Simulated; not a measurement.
The system is PtRh.

```
Rh Pt
1.0
     0.00000    2.43486    2.43486
     2.43486    0.00000    2.43486
     2.43486    2.43486    0.00000
Rh Pt
1 1
Direct
  0.50000 0.50000 0.50000
  0.00000 0.00000 0.00000
```

The cell was built by a generator and needn't be a form met in nature.

```yaml
Program: an electronic-structure code
Task: relaxation of cell and atoms
Functional: HSE03
Potentials_or_basis: built-in PAW
Cutoff: "420 eV (not typed: the program's choice for these potentials)"
k_mesh: 5 × 5 × 5
Occupations: fermi-dirac, width 0.05 eV
Spin: no spin polarisation
```

At the start: volume 14.44 Å³/atom.

Q: How do energy, volume and symmetry change on relaxing?

A: It ends after 5 steps and the volume is 16.73 Å³/atom (+15.9 %); space group Fm-3m (No. 225, to 0.05 Å).

The path:
| step | energy change (eV) | largest force (eV/Å) | volume (Å³) |
| --- | --- | --- | --- |
| 1 | 0.0000 | 0.0000 | 28.87 |
| 2 | -0.5285 | 0.0000 | 33.30 |
| 3 | -0.5288 | 0.0000 | 33.42 |
| 4 | -0.5288 | 0.0000 | 33.46 |
| 5 | -0.5317 | 0.0000 | 33.46 |

Final structure:
```
CELL_PARAMETERS angstrom
0.00000 2.55756 2.55756
2.55756 0.00000 2.55756
2.55756 2.55756 0.00000
ATOMIC_POSITIONS crystal
Rh 0.50000 0.50000 0.50000
Pt 0.00000 0.00000 0.00000
```

Caveat: the k mesh is coarse (spacing up to 0.45 Å⁻¹), so the values aren't converged, least of all with exact exchange; the volume moved by over 15 %; the plane-wave basis is chosen anew once the cell has moved, so the energies of steps on either side of that aren't comparable; the PAW data sets come from PBE, with cores solved anew for the run's functional, which leaves a small shift of forces and pressure.

The HSE03 cell relaxation behind this (2 atoms in its input) took 36 s of wall time on one NVIDIA H100 GPU, with 2 threads of AMD EPYC 7R13 (Zen 3). The host was shared with other jobs. The program was a development build.
